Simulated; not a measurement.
## Au at a changed volume: Quadrupolar parameters

The cell is an entry of the Crystallography Open Database (COD), relaxed with PBE at fixed cell and then changed (volume scaled by 0.98, ions relaxed).

```
Au
1.0
     2.88054    0.00000    0.00000
    -1.44027    2.49462    0.00000
     0.00000    0.00000    4.84725
Au
2
Direct
  0.33333 0.66667 0.75000
  0.66667 0.33333 0.25000
```

Atom numbers follow the list; atoms alike are taken as one site, whose name carries the number of the first.

Level of theory: DFT, PBE, plane waves and PAW, scalar-relativistic, 420 eV cutoff, Γ-centred 18×18×10 k-points, Fermi–Dirac smearing 0.05 eV.

Conventions: |V_zz| ≥ |V_yy| ≥ |V_xx|, η = (V_xx − V_yy)/V_zz, C_Q = eQV_zz/h.

¹⁹⁷Au: I = 3/2, Q = 547.0 mb. Quadrupole moments are those of Pyykkö's year-2017 table.

**Question.** What field gradients does the calculation give at each kind of site?

**Answer.** 

```
site  atoms (order as listed)           first shell  V_zz (10²¹ V/m²)     η  C_Q (MHz)
  Au                     1, 2  12 Au at 2.88–2.94 Å              1.34  0.00       17.7
```

An axis of threefold or higher order runs through Au, so V_zz lies along it and η is zero.

The run finds no gap above 0.1 eV (a metal, or nearly one), so the gradients can move by 10 % or more with the k-mesh. Spin–orbit coupling is left out, which by the program's warning shifts gradients at and beside heavy atoms such as Au by some per cent, and by up to a factor of two. At this changed cell the PBE pressure is 5 GPa.

Time and hardware: the run behind this (2 atoms in its input) took 12 s of wall time on one thread of Arm Neoverse V1, with a peak memory of 0.47 GiB. Command: `dft run input.yaml --threads 1 --pin off --max-ram 3072MiB --backend cpu --events-out ev --progress --plain --runs-dir out`. The host was shared with other jobs. The program was a development build.
